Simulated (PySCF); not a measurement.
C2O2H4, in a box:

```
C O H
1.0
    12.00000    0.00000    0.00000
     0.00000   13.00000    0.00000
     0.00000    0.00000   11.00000
C O H
2 2 4
Direct
  0.47650 0.59649 0.51620
  0.50209 0.48845 0.55358
  0.59215 0.45564 0.58085
  0.41001 0.42926 0.55352
  0.43993 0.59683 0.42533
  0.41506 0.62963 0.57800
  0.55246 0.64197 0.51727
  0.43349 0.36126 0.57847
```

Base run:

- Program: PySCF 2.14.0
- Functional: PBE
- Potentials or basis: def2-svp (all-electron)
- k mesh: 1 × 1 × 1
- Occupations: fixed
- Spin: no spin polarisation

Its results: gap between the frontier levels 5.53 eV.

Task: The run is repeated on the same cell with these changes: functional from PBE to LDA. What comes out?

Result: Gap between the frontier levels 5.48 eV.

Caveats: this is a molecule in a periodic box at the Γ point, so its band gap is the HOMO-LUMO gap; the basis of atomic orbitals isn't converged, which shifts pressures, moduli and gaps.

Cost: of two timed runs behind this (inputs of 8 atoms), the shorter took 11 s of wall time and the longer 24 s, on 2 threads of Intel Xeon at 2.7 GHz. The hosts were shared with other jobs, which can slow a run.
